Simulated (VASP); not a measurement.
# Pd (Fmmm) in VASP: notebook, part 2 of 2

VASP 6.6.1. The steps go on from the part before.

## 3. Relaxation of cell and atoms, r2SCAN

File POSCAR:

```
Pd
1.0
    0.0000000000      1.8897484846      4.6164138881
    1.8605025893      0.0000000000      4.6164138881
    1.8605025893      1.8897484846      0.0000000000
Pd
2
Direct
    0.1380250866      0.1380250866      0.8619749134
    0.8619749134      0.8619749134      0.1380250866
```

File INCAR.step1:

```
PREC = Accurate ; ENCUT = 600
ISMEAR = 0 ; SIGMA = 0.1
LREAL = False ; LASPH = True
NELM = 100 ; GGA = PE
ALGO = Normal ; EDIFF = 1E-4
LWAVE = True ; LCHARG = False
```

File INCAR.step2:

```
PREC = Accurate ; ENCUT = 600
EDIFF = 1E-6 ; ISMEAR = 0
SIGMA = 0.1 ; LREAL = False
LASPH = True ; NELM = 100
ALGO = Normal ; ISIF = 3
LWAVE = False ; LCHARG = False
METAGGA = R2SCAN ; LMIXTAU = True
IBRION = 2 ; NSW = 90
EDIFFG = -0.04 ; ISTART = 1
```

File KPOINTS:

```
Automatic mesh
0
Gamma
  6 6 6
```

Potentials or basis: VASP PAW PBE potentials, release 64 (Pd).

Run with:

```
cat potpaw_PBE.64/Pd/POTCAR > POTCAR
cp INCAR.step1 INCAR
mpirun -np 1 vasp_std > vasp.out
cp INCAR.step2 INCAR
mpirun -np 1 vasp_std > vasp.out
```

Run time: 4.4 min. Hardware: 1 thread of Intel Xeon Platinum 8488C (Sapphire Rapids), shared host; peak memory 0.21 GiB.

The run converged. Its results:

```yaml
Free_energy: -45.3744 eV
Relaxed_volume: 16.27 Å³/atom
Relaxed_cell: a = 4.953 Å, b = 4.943 Å, c = 2.667 Å, α = 74.58°, β = 74.15°, γ = 31.27°
Space_group_after_relaxing_to_0.05_Å: Fmmm (No. 69)
Energy_gained_by_relaxing: 1.7 meV/atom
Ionic_steps: 5
Pressure_after_relaxing: 0.2 GPa
Largest_force_after_relaxing: 0.032 eV/Å
Band_gap_on_the_k_mesh: none (metal or under the smearing width)
```

Forces on the atoms (eV/Å):
```
Pd   0.000  0.000  0.032
Pd   0.000  0.000 -0.032
```

Stress tensor (GPa, compression positive):
```
0.26 0.00 0.00
0.00 0.09 0.00
0.00 0.00 0.29
```

The path:
| step | energy change (eV) | largest force (eV/Å) | pressure (GPa) | volume (Å³) |
| --- | --- | --- | --- | --- |
| 1 | 0.0000 | 0.0305 | 0.51 | 32.46 |
| 2 | -0.0026 | 0.1127 | -0.58 | 32.70 |
| 3 | -0.0029 | 0.0769 | -0.32 | 32.65 |
| 4 | -0.0033 | 0.0258 | 0.32 | 32.53 |
| 5 | -0.0033 | 0.0321 | 0.22 | 32.54 |

Final structure:
```
CELL_PARAMETERS angstrom
0.00000 1.89956 4.57426
1.87247 0.00000 4.57426
1.87247 1.89956 0.00000
ATOMIC_POSITIONS crystal
Pd 0.13823 0.13823 0.86177
Pd 0.86177 0.86177 0.13823
```

Levels at points of the mesh, in eV from the Fermi level:
| k point | band 6 | band 7 | band 8 | band 9 | band 10 | band 11 | band 12 | band 13 | band 14 |
| --- | --- | --- | --- | --- | --- | --- | --- | --- | --- |
| (0.00, 0.00, 0.00) | -1.49 | -1.42 | -0.95 | -0.93 | -0.50 | 0.05 | 1.85 | 7.17 | 18.63 |
| (0.50, 0.00, 0.00) | -1.94 | -1.56 | -0.98 | -0.85 | -0.22 | 2.23 | 3.89 | 4.94 | 9.93 |
| (0.50, 0.50, 0.00) | -2.34 | -2.27 | -1.19 | -0.40 | -0.06 | 0.15 | 0.18 | 13.14 | 15.77 |
| (0.50, 0.00, 0.50) | -2.28 | -0.56 | 0.35 | 0.88 | 0.93 | 4.84 | 8.39 | 9.77 | 11.25 |
| (0.00, 0.50, 0.50) | -2.26 | -0.52 | 0.33 | 0.86 | 0.95 | 5.15 | 8.08 | 9.48 | 11.18 |

Caveat: the k mesh is coarse (spacing up to 0.41 Å⁻¹), so the values aren't converged; the PAW data sets were made with another functional, which shifts forces and pressure a little.

## 4. Single point, r2SCAN

This run uses another cell than the first one: it holds 4 atoms, not 2.

File POSCAR:

```
Pd
1.0
    2.1051807153     -3.5678909111      0.0000000000
    2.1051807153      3.5678909111      0.0000000000
    0.0000000000      0.0000000000      4.2159619292
Pd
4
Direct
    0.1525000000      0.8475000000      0.0785000000
    0.6525000000      0.3475000000      0.4215000000
    0.8475000000      0.1525000000      0.9215000000
    0.3475000000      0.6525000000      0.5785000000
```

File INCAR.step1:

```
SYSTEM = Pd
PREC = Accurate
ENCUT = 520
ISMEAR = 0
SIGMA = 0.1
LREAL = .FALSE.
LASPH = .TRUE.
NELM = 100
NBANDS = 28
GGA = PE
ALGO = Normal
EDIFF = 1E-4
LWAVE = .TRUE.
LCHARG = .FALSE.
```

File INCAR.step2:

```
SYSTEM = Pd
PREC = Accurate
ENCUT = 520
EDIFF = 1E-6
ISMEAR = 0
SIGMA = 0.1
LREAL = .FALSE.
LASPH = .TRUE.
NELM = 100
ALGO = Normal
ISIF = 2
LWAVE = .FALSE.
LCHARG = .FALSE.
METAGGA = R2SCAN
LMIXTAU = .TRUE.
NBANDS = 28
ISTART = 1
```

File KPOINTS:

```
regular mesh
0
G
  6 6 4
  0 0 0
```

Run with:

```
cat potpaw_PBE.64/Pd/POTCAR > POTCAR
cp INCAR.step1 INCAR
mpirun -np 1 vasp_std > vasp.out
cp INCAR.step2 INCAR
mpirun -np 1 vasp_std > vasp.out
```

Wall time 1.9 min (1 thread of Intel Xeon Platinum 8488C (Sapphire Rapids), shared host); peak memory 0.21 GiB.

The run converged. Its results:

* Free energy: -88.6626 eV
* Pressure: 28.1 GPa
* Largest force: 1.433 eV/Å
* Band gap on the k mesh: none (metal or under the smearing width)

Forces on the atoms (eV/Å):
```
Pd   0.000 -1.421  0.184
Pd   0.000 -1.421 -0.184
Pd   0.000  1.421 -0.184
Pd   0.000  1.421  0.184
```

Stress tensor (GPa, compression positive):
```
21.45  0.00  0.00
 0.00 41.48  0.00
 0.00  0.00 21.41
```

Levels at points of the mesh, in eV from the Fermi level:
| k point | band 17 | band 18 | band 19 | band 20 | band 21 | band 22 | band 23 | band 24 |
| --- | --- | --- | --- | --- | --- | --- | --- | --- |
| (0.00, 0.00, 0.00) | -1.63 | -0.61 | -0.48 | 0.15 | 0.21 | 4.25 | 6.49 | 6.76 |
| (0.50, 0.00, 0.00) | -1.23 | -1.23 | -0.55 | -0.55 | 0.31 | 0.31 | 5.88 | 5.88 |
| (0.50, 0.50, 0.00) | -0.81 | -0.77 | -0.64 | -0.30 | 0.10 | 0.69 | 2.42 | 7.90 |
| (0.00, 0.00, 0.50) | -1.25 | -1.25 | -0.32 | -0.32 | -0.03 | -0.03 | 9.06 | 9.06 |
| (0.50, 0.00, 0.50) | -0.46 | -0.46 | -0.37 | -0.37 | 0.76 | 0.76 | 2.50 | 2.50 |
| (0.50, 0.50, 0.50) | -0.61 | -0.61 | -0.36 | -0.36 | 1.01 | 1.01 | 2.91 | 2.91 |

Caveat: the k mesh is coarse (spacing up to 0.37 Å⁻¹), so the values aren't converged; the pressure on the cell as given is tens of GPa; the PAW data sets were made with another functional, which shifts forces and pressure a little.

## 5. Single point, r2SCAN

This run uses another cell than the first one: it holds 4 atoms, not 2.

File POSCAR:

```
Pd
1.0
    1.8897484846     -4.6164138881      0.0000000000
    1.8897484846      4.6164138881      0.0000000000
    0.0000000000      0.0000000000      3.7210051786
Pd
4
Direct
    0.1380250866      0.8619749134     -0.0000108489
    0.6380250866      0.3619749134      0.5000108489
    0.8619749134      0.1380250866      1.0000108489
    0.3619749134      0.6380250866      0.4999891511
```

File INCAR.step1:

```
PREC = Accurate
ENCUT = 520
ISMEAR = 0
SIGMA = 0.1
LREAL = F
LASPH = T
NELM = 100
NBANDS = 28
GGA = PE
ALGO = Normal
EDIFF = 1E-4
LWAVE = T
LCHARG = F
```

File INCAR.step2:

```
PREC = Accurate
ENCUT = 520
EDIFF = 1E-6
ISMEAR = 0
SIGMA = 0.1
LREAL = F
LASPH = T
NELM = 100
ALGO = Normal
ISIF = 2
LWAVE = F
LCHARG = F
METAGGA = R2SCAN
LMIXTAU = T
NBANDS = 28
ISTART = 1
```

File KPOINTS:

```
regular mesh
0
Gamma
  6 6 4
```

Run with:

```
cat potpaw_PBE.64/Pd/POTCAR > POTCAR
cp INCAR.step1 INCAR
mpirun -np 1 vasp_std > vasp.out
cp INCAR.step2 INCAR
mpirun -np 1 vasp_std > vasp.out
```

It took 2.9 min on 1 thread of Intel Xeon Platinum 8488C (Sapphire Rapids), shared host; peak memory 0.23 GiB.

The run converged. Its results:

```
Free energy            : -90.8220 eV
Pressure               : 0.5 GPa
Largest force          : 0.004 eV/Å
Band gap on the k mesh : none (metal or under the smearing width)
```

Forces on the atoms (eV/Å):
```
Pd   0.000 -0.004  0.000
Pd   0.000 -0.004  0.000
Pd   0.000  0.004  0.000
Pd   0.000  0.004  0.000
```

Levels at points of the mesh, in eV from the Fermi level:
```tsv
k point	band 16	band 17	band 18	band 19	band 20	band 21	band 22	band 23	band 24	band 25
(0.00, 0.00, 0.00)	-0.70	-0.58	-0.07	0.20	0.80	0.88	1.60	5.17	6.86	7.99
(0.50, 0.00, 0.00)	-1.99	-1.25	-1.25	-0.72	-0.72	-0.14	-0.14	3.90	3.90	11.63
(0.50, 0.50, 0.00)	-0.49	-0.17	0.02	0.06	0.23	0.82	0.87	4.83	8.33	9.70
(0.00, 0.00, 0.50)	-1.41	-1.31	-1.31	-1.13	-1.13	-0.99	-0.99	7.22	7.22	8.18
(0.50, 0.00, 0.50)	-1.07	-0.95	-0.95	-0.33	-0.33	2.15	2.15	3.76	3.76	4.91
(0.50, 0.50, 0.50)	-2.02	-1.04	-1.04	-0.30	-0.30	1.33	1.33	1.57	1.57	10.59
```

Caveat: the k mesh is coarse (spacing up to 0.42 Å⁻¹), so the values aren't converged; the PAW data sets were made with another functional, which shifts forces and pressure a little.

## 6. Single point, r2SCAN

This run uses another cell than the first one, of 14.85 Å³/atom, 0.914 times its volume.

File POSCAR:

```
Pd
1.0
    1.3751576790      0.7939476562      4.5337762843
   -1.3751576790      0.7939476562      4.5337762843
    0.0000000000     -1.5878953122      4.5337762843
Pd
2
Direct
    0.2500169509      0.2500169509      0.2500169509
    0.7499830491      0.7499830491      0.7499830491
```

File INCAR.step1:

```
PREC = Accurate ; ENCUT = 520
ISMEAR = 0 ; SIGMA = 0.1
LREAL = F ; LASPH = T
NELM = 100 ; NBANDS = 17
GGA = PE ; ALGO = Normal
EDIFF = 1E-4 ; LWAVE = T
LCHARG = F
```

File INCAR.step2:

```
PREC = Accurate ; ENCUT = 520
EDIFF = 1E-7 ; ISMEAR = 0
SIGMA = 0.1 ; LREAL = F
LASPH = T ; NELM = 100
ALGO = Normal ; ISIF = 2
LWAVE = F ; LCHARG = F
METAGGA = R2SCAN ; LMIXTAU = T
NBANDS = 17 ; ISTART = 1
```

File KPOINTS:

```
regular mesh
0
Gamma
  6 6 6
```

Potentials or basis: VASP PAW PBE potentials, release 64 (Pd).

Run with:

```
cat potpaw_PBE.64/Pd/POTCAR > POTCAR
cp INCAR.step1 INCAR
mpirun -np 1 vasp_std > vasp.out
cp INCAR.step2 INCAR
mpirun -np 1 vasp_std > vasp.out
```

It took 81 s on 1 thread of Intel Xeon Platinum 8488C (Sapphire Rapids), shared host; peak memory 0.21 GiB.

Results (log left out):

- Free energy: -45.9049 eV
- Pressure: 0.7 GPa
- Largest force: 0.005 eV/Å
- Band gap on the k mesh: none (metal or under the smearing width)

Forces in eV/Å, atoms in the order of the input:
```
Pd   0.000  0.000 -0.005
Pd   0.000  0.000  0.005
```

Stress tensor (GPa, compression positive):
```
0.84 0.00 0.00
0.00 0.84 0.00
0.00 0.00 0.37
```

Levels at points of the mesh, in eV from the Fermi level:
| k point | band 8 | band 9 | band 10 | band 11 | band 12 | band 13 |
| --- | --- | --- | --- | --- | --- | --- |
| (0.00, 0.00, 0.00) | -1.26 | -1.26 | -0.02 | -0.02 | 1.30 | 7.56 |
| (0.50, 0.00, 0.00) | -1.59 | 0.11 | 0.11 | 4.03 | 4.03 | 9.76 |
| (0.50, 0.50, 0.00) | 0.02 | 0.33 | 0.34 | 1.40 | 3.73 | 7.76 |
| (0.50, 0.50, 0.50) | -2.58 | -1.06 | -1.06 | -1.06 | -1.06 | 15.04 |

Caveat: the k mesh is coarse (spacing up to 0.45 Å⁻¹), so the values aren't converged; the PAW data sets were made with another functional, which shifts forces and pressure a little.

## 7. The runs side by side

```tsv
task	cell	k mesh	cutoff (eV)	gap on the mesh (eV)	pressure (GPa)	largest force (eV/Å)
single point	Fmmm, 16.24 Å³/atom	6 × 6 × 6	520	none	0.5	-
relaxation of cell and atoms	relaxed	6 × 6 × 6	600	none	0.2	0.03
single point	Cmce, 15.83 Å³/atom	6 × 6 × 4	520	none	28.1	1.43
single point	Fmmm, 16.23 Å³/atom	6 × 6 × 4	520	none	0.5	-
single point	R-3m, 14.85 Å³/atom	6 × 6 × 6	520	none	0.7	-
```

Alike in all rows: level r2SCAN; potentials or basis VASP PAW PBE potentials, release 64 (Pd); no spin polarisation; smearing gaussian 0.1 eV; the mesh is coarse, so values aren't converged.

Caveats: all runs use coarse meshes; the PAW data sets were made with another functional, which shifts forces and pressure a little; the pressure on the cell as given is tens of GPa (some runs).

Total energies depend on the potentials used, so only differences within one code and one set of settings carry meaning.
